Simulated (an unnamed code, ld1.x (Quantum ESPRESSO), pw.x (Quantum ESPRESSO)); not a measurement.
# Equation-of-state test of one TM potential (Ir)

ld1.x (Quantum ESPRESSO) 7.5 input, shortened:

```
&input
   title='Ir', zed=77., rel=1, dft='PBE', iswitch=3,
   config='[Xe] 4f14 5d7 6s1 6p1'
 /
 &inputp
   pseudotype=2, tm=.true., lloc=0,
   nlcc=.false.
 /
3
6P  2  1   1.00   0.00  3.22  3.22  0.0
5D  3  2   7.00   0.00  1.30  1.30  0.0
6S  1  0   1.00   0.00  2.55  2.55  0.0
 &test
   configts(1)='5d7 6s1 6p1'
 /
```

Atomic tests: cutoffs needed: 40 Ry and 70 Ry (the cutoffs (Ry, on a coarse ladder) from which the occupation-weighted sum of valence levels, in a spherical-Bessel basis at the reference potential, stays within 10 and 1 mRy of its value at 400 Ry); ghost test: no extra level below or beside the all-electron valence levels (p, d, s, f tested) (spherical-Bessel basis up to 400 Ry, 20 bohr box); largest excitation error: -89 meV (all-electron minus pseudo) for 5d8 6s0 6p0, out of 7 test configurations.

Crystal test: diamond Ir in pw.x 7.5, no spin, 8³ k-points, Fermi–Dirac smearing 0.01 Ry, cutoffs 85/340 Ry. The reference is all-electron LAPW (unnamed code) with the same functional, mesh and smearing; V0 and B0 come from Birch–Murnaghan fits to the pressures at five volumes. Errors are pseudo minus all-electron; Δ is the rms difference of the E(V) curves that follow from these fits, minima aligned, over ±6 % about the mean V0. Mesh and smearing are coarse, so the numbers serve the comparison and aren't converged zero-temperature values; the lattice is a test structure that the element need not adopt.

```tsv
V (Å³/atom)	P all-electron (GPa)	P pseudo (GPa)
20.480	11.23	20.40
21.019	5.43	13.82
21.558	0.45	8.13
22.097	-3.84	3.21
22.636	-7.51	-1.04
```

All-electron: a0 = 5.571 Å (V0 = 21.61 Å³/atom), B0 = 182.3 GPa.

Pseudopotential: mean pressure error (GPa): +7.75; a0 (Å): 5.646; a0 error (%): +1.35; B0 error (%): -5.9; Δ (meV/atom): 34.3. The largest radius (3.22 bohr) exceeds half the bond length (2.28 bohr), so the spheres overlap, which is one possible source of error among others. This is a poor potential for the solid.

At the middle volume, how do free energy and pressure move when the wave cutoff is lowered (ecutrho kept at four times it)?

```csv
cutoff (Ry),shift of F (meV/atom),shift of P (GPa)
38,+94.2,-2.50
51,+61.9,-0.74
68,+9.3,-0.53
```

The run at the middle volume (29 k-points, 8 iterations) took about 29 s on one core of a shared host (Neoverse-V1, 32 threads, 247 GiB, load 18).
